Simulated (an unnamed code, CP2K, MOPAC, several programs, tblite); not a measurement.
Energy against volume for CdSe (h-MgO type), at fixed shape and fractional coordinates, computed by several methods (PBE and r2SCAN, where shown, with plane waves in the unnamed code); the cell shown is that of r2SCAN. With free coordinates or axes held, a curve is too stiff, and on another method's shape its minimum isn't the method's own volume. The symmetry is P6_3/mmc (No. 194, hexagonal); conventional cell a = 4.602 Å, c = 6.002 Å, 27.52 Å³ an atom. Around Cd lie 5 Se at 2.66–3.00 Å; around Se lie 5 Cd at 2.66–3.00 Å. These are computed values for a spin-unpolarised cell that may be hypothetical; none is a measurement. Energies count from each curve's lowest point; fits are third-order Birch-Murnaghan.

```xyz
4
Lattice="4.6022 0.0000 0.0000 -2.3011 3.9857 0.0000 0.0000 0.0000 6.0016" Properties=species:S:1:pos:R:3 pbc="T T T"
Cd    0.0000    2.6571    1.5004
Cd    2.3011    1.3286    4.5012
Se    2.3011    1.3286    1.5004
Se    0.0000    2.6571    4.5012
```

light PBE (260 eV and a coarse mesh), on the shape of the cell shown:
```tsv
V (Å³/atom)	E (meV/atom)
25.320	55.27
26.421	56.78
27.522	8.95
28.623	1.38
29.724	0.00
30.825	47.13
```
The points scatter about the fit by more than 0.3 meV an atom, since at so low a cutoff the number of plane waves jumps with the volume, so no fit is quoted.

Q: PM7 (MOPAC), on the shape of the cell shown, as a cluster of 72 atoms at the zone centre, gives
```
V (Å³/atom)  E (meV/atom)
     24.219        520.52
     25.871        223.60
     27.522         62.63
     29.173          0.00
     30.825         10.07
```
What equilibrium volume and bulk modulus follow?

A: V₀ = 29.72 Å³ an atom and B₀ = 113 GPa.

Q: PBE/DZVP (CP2K), on the shape of the cell shown, gives
```csv
V (Å³/atom),E (meV/atom)
24.219,148.74
25.871,53.68
27.522,8.74
29.173,0.00
30.825,17.44
```
What equilibrium volume and bulk modulus follow?

A: V₀ = 28.82 Å³ an atom and B₀ = 47 GPa.

PBE, on the shape of its own relaxed cell:
```tsv
V (Å³/atom)	E (meV/atom)
26.623	17.20
27.472	4.07
28.322	0.00
29.172	3.59
30.021	13.60
```
V₀ = 28.32 Å³ an atom and B₀ = 48 GPa.

Q: GFN1-xTB (tblite), on the shape of the cell shown, as a cluster of 72 atoms at the zone centre, gives

| V (Å³/atom) | E (meV/atom) |
| --- | --- |
| 24.219 | 95.90 |
| 25.871 | 27.32 |
| 27.522 | 0.00 |
| 29.173 | 2.49 |
| 30.825 | 26.69 |

This method gives a far smaller gap than DFT in a full basis, or none.
What equilibrium volume and bulk modulus follow?

A: V₀ = 28.17 Å³ an atom and B₀ = 43 GPa.

Spin-orbit coupling is left out.

Wall-clock times, where recorded: PBE single point in the unnamed code (11 runs, 4 atoms), 0.61 to 3.3 s each on 2 threads. They ran on Arm Neoverse V1. The hosts were shared with other jobs. The unnamed code was a development build.
